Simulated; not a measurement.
## SrAg5 single point

input.yaml

```yaml
crystal:
  lattice:
    - [5.747304, 0.0, 0.0]
    - [-2.873652, 4.977312, 0.0]
    - [0.0, 0.0, 4.433104]
  atoms:
    - { symbol: Ag, position: [0.3333, 0.6667, 0.0] }
    - { symbol: Ag, position: [0.6666, 0.3333, 0.0] }
    - { symbol: Sr, position: [0.0, 0.0, 0.0] }
    - { symbol: Ag, position: [0.5, 0.0, 0.5] }
    - { symbol: Ag, position: [0.5, 0.5, 0.5] }
    - { symbol: Ag, position: [0.0, 0.5, 0.5] }
  symmetry: { tolerance: 0.0003 }
kpoints:
  mp_grid: { grid: [7, 7, 8], shift: [0, 0, 0] }
  band_path:
    path:
      - [0.0, 0.0, 0.0]
      - [0.49999997, 4.0e-08, 0.0]
      - [0.33333331, 0.33333339, 0.0]
      - [0.0, 0.0, 0.0]
      - [0.0, 0.0, 0.5]
      - [0.49999997, 4.0e-08, 0.5]
      - [0.33333331, 0.33333339, 0.5]
      - [0.0, 0.0, 0.5]
      - [0.49999997, 4.0e-08, 0.5]
      - [0.49999997, 4.0e-08, 0.0]
      - [0.33333331, 0.33333339, 0.5]
    npoints: 6
magnetization:
  spin_polarized: false
scf:
  occupations: { method: fermi_dirac, width: 0.0348 }
  lower_state_search: "off"
  max_iter: 200
hamiltonian:
  pseudopotentials: { kind: paw }
  xc: pbe
basis:
  ecutwfc: 420
  fft_grid_basis: typed
output:
  forces: true
  stress: true
  eigenvalues: true
  bader: true
  populations: true
  elf: true
  write_potential: true
  volumetric_format: npy
  dos:
    e_range: [-12, 8]
    de: 0.05
    projected: { site_lists: { Ag: [Ag], Sr: [Sr] } }
checkpoint:
  read: saved_state
```

The saved state is an earlier solution for the same cell, perhaps on another mesh. 

Excerpt of what it printed:

```
Warning: the atoms were moved onto the symmetric positions of the space group found under crystal.symmetry.tolerance 3.0e-4 (fractional; no operation is sought that the atoms, as they stand in a round, miss by more than twice it, and no atom is moved by as much as it), and the run uses the moved positions.
Pseudopotentials: kind: paw
Pseudopotential: Ag, paw, valence charge 19, recommended cutoff 420 eV (normal), Ag.paw
Pseudopotential: Sr, paw, valence charge 10, recommended cutoff 420 eV (normal), Sr.paw
Functional definition: PBE
  exchange = pbe_x(kappa = kappa, mu = beta*pi^2/3)
  correlation = pbe_c(beta = beta)
Crystal: 6 atoms, lattice volume = 126.814 Å³
Basis set: ecut = 420 eV, 2547 PW (Γ), exchange–correlation on 80×80×60 points (8 copies of the dense FFT grid, shifted against one another)
Bands: 63, of which v1, the nominal top of the filled ones, is band 53 counted from 1 (52 counted from 0)
Symmetry: 24 space group operations
Space group: P6/mmm (ITA 191), of the structure as read, at distance tolerance 1.5e-3 Å
k-points: 40 of 392
Initial density: read from a saved state, or passed on in memory by an earlier SCF of this step, an earlier step, the calling program or the single point that the run made first
Functional: x = pbe(κ = 0.804, μ = 0.2195), c = pbe(β = 0.0667)
SCF iter   1: F=—  Δρ=1.69e-3  dr2=1.16e-2
SCF iter   2: F=—  Δρ=1.05e-3  dr2=1.22e-3
SCF iter   3: F=—  Δρ=1.24e-3  dr2=1.77e-3
SCF iter   4: F=—  Δρ=1.60e-4  dr2=3.97e-5
SCF iter   5: F=—  Δρ=7.64e-5  dr2=6.33e-6
SCF iter   6: F=—  Δρ=1.98e-5  dr2=4.46e-7
SCF iter   7: F=-41498.0306 eV  Δρ=4.04e-6  dr2=1.50e-8
Free energy (F): -41498.0306 eV
Harris-Foulkes:  -41498.0306 eV  (|F-HF|=2.10e-8)
Internal energy: -41498.0208 eV  (E = F + TS)
E sigma→0 (E₀):  -41498.0257 eV
Entropy (-TS):   -0.0098 eV (-1.637 meV/atom)
Fermi energy:    14.0935 eV
--- Per-component energies (eV) ---
  E_band       = -1546.6492
  E_kinetic    = 2884.0078
  E_local      = -15266.0468  (includes V_loc(G=0)·N_el)
  E_nonlocal   = 598.5725
  E_hartree    = 6835.7024
  E_xc         = -1099.7709
  E_vxc        = -1339.3149  (∫ρ·V_xc dr)
  E_paw        = -22202.4131  (= ΣΔE_a)
  E_vpaw       = -2095.2738  (= ΣTr[D̂ρ^β])
  E_aug_tail   = 0.0015  (compensation charges beyond the density's cutoff)
  E_ewald      = -13248.0741
  E_smearing   = -0.0098  (= −TS)
--- Stress (GPa, compression-positive) ---
        3.3500       0.0000       0.0000
        0.0000       3.3500       0.0000
        0.0000       0.0000       6.9456
  P = ⅓ Tr σ = 4.5486 GPa (45.486 kbar)
--- Bader charges: 6 sites ---
  site symbol  charge [e]  shift [e]
     0     Ag     -0.2914     0.0000
     1     Ag     -0.2914     0.0000
     2     Sr      1.3854     0.0000
     3     Ag     -0.2675     0.0000
     4     Ag     -0.2675     0.0000
     5     Ag     -0.2675     0.0000
```

Absolute energies hang on the potentials; compare differences alone.

Origin: a known structure type with other elements, at an estimated volume, so it need not be a known compound.

Cost: the run behind this (6 atoms in its input) took 57 s of wall time on one thread (processor not recorded). The program was a development build.
